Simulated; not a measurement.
## Two states of CrHS2

```xyz
8
Lattice="5.8255 0.0000 0.0000 0.0000 5.1788 0.0000 0.0000 0.0000 3.5422" Properties=species:S:1:pos:R:3 pbc="T T T"
S     3.5885    5.1322    0.0000
S     0.6758    0.0466    1.7711
H     2.8662    0.9218    0.0000
H     5.7789    4.2570    1.7711
Cr    0.0000    1.2947    0.0000
Cr    2.9128    3.8841    1.7711
S     1.7826    2.5169    0.0000
S     4.6954    2.6619    1.7711
```

Level: r2SCAN; 500 eV; 3×4×5 (shifted by 0.5, 0, 0.5 steps) mesh; fermi-dirac occupations (width 0.1 eV); the program, fixed geometry.

State A: Cr5 up, Cr6 up (collinear spin). State B: Cr5 up, Cr6 down (collinear spin).

Question: Which state is lower, and how do they differ?

Answer: State B is lower by 10.0 meV an atom at zero smearing.

| state | free energy (meV/atom) | largest moment in a small sphere (μB) | net moment (μB/cell) | gap on mesh (eV) | pressure (GPa) | largest force (eV/Å) |
| --- | --- | --- | --- | --- | --- | --- |
| A | 9.9 | 2.51 | 6.00 | 0.78 | 17.3 | 6.53 |
| B | 0.0 | 2.36 | 0.00 | 0.92 | 15.6 | 6.51 |

Origin: a known structure type with other elements, at an estimated volume, so it need not be a known compound. Caveats: atoms or cell far from equilibrium; the mesh misses a band edge that the path finds; an odd or shifted mesh can miss the band edges, so this level's true gap may be smaller.

Of two timed runs behind this (inputs of 8 atoms), the shorter took 2.3 min of wall time and the longer 3.2 min, on one thread (processor not recorded). The program was a development build.
